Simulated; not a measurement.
## From the elastic tensor of MgPtS3 to moduli and sound speeds

These are results of an electronic-structure code, DFT PBE, scalar-relativistic, plane waves, PAW, not measurements. Settings: 420 eV plane-wave cutoff, Γ-centred 6×6×6 mesh, fixed occupations. No spin polarisation.

Space group R-3 (No. 148), trigonal, a = 6.232 Å, c = 18.447 Å. Mg on its first site is surrounded by 6 S at 2.63 Å and 2 Pt at 3.19 Å; around Mg on its second site lie 6 S at 2.55 Å; Pt is surrounded by 6 S at 2.41–2.42 Å and 1 Mg at 3.19 Å; around S lie 2 Pt at 2.41–2.42 Å and 2 Mg at 2.55–2.63 Å.

It was reached by relaxing an invented guess, and it needn't be the stable form of this composition. Spin–orbit coupling is left out, which matters for heavy elements.

Relaxed-ion constants (GPa, on the Cartesian axes of the calculation):
```
117.1  42.5  28.3  -0.2  -2.4   0.0
 42.5 117.1  28.3   0.2   2.4   0.0
 28.3  28.3  63.0   0.0   0.0   0.0
 -0.2   0.2   0.0  18.2   0.0   2.4
 -2.4   2.4   0.0   0.0  18.2  -0.2
  0.0   0.0   0.0   2.4  -0.2  37.3
```

Density 5.068 g/cm³; 10 atoms in 206.80 Å³.

With S = C⁻¹: B_V = (C11+C22+C33+2(C12+C13+C23))/9, G_V = (C11+C22+C33−C12−C13−C23+3(C44+C55+C66))/15, 1/B_R = S11+S22+S33+2(S12+S13+S23), 15/G_R = 4(S11+S22+S33−S12−S13−S23)+3(S44+S55+S66); Hill is their mean. Then v_l = √((B+4G/3)/ρ), v_t = √(G/ρ), v_m = [(2/v_t³+1/v_l³)/3]^(−1/3) and Θ = (ħ/k_B)·v_m·(6π²n/V)^(1/3) for n atoms in the volume V; E = 9BG/(3B+G), ν = (3B−2G)/(2(3B+G)) and A^U = 5G_V/G_R + B_V/B_R − 6.

```
Bulk modulus, Voigt / Reuss / Hill          : 55.0 / 49.0 / 52.0 GPa
Shear modulus, Voigt / Reuss / Hill         : 27.9 / 24.5 / 26.2 GPa
Young's modulus                             : 67 GPa
Poisson ratio                               : 0.284
Pugh ratio B/G                              : 1.98 (over 1.75, the rule of thumb for ductile)
Universal anisotropy index                  : 0.82
Longitudinal and transverse sound speeds    : 4143 and 2274 m/s
Debye temperature from the mean sound speed : 275 K
```

Time and hardware: the PBE elastic-constant run behind this (10 atoms in its input) took 32 min of wall time on one thread of Intel Xeon Platinum 8175M (Skylake/Cascade Lake), with a peak memory of 1.2 GiB. The command was `dft run input.yaml --threads 1 --pin off --max-ram 2560MiB --backend cpu --events-out ev --progress --plain --runs-dir out`. The host was shared, and the program was a development build.
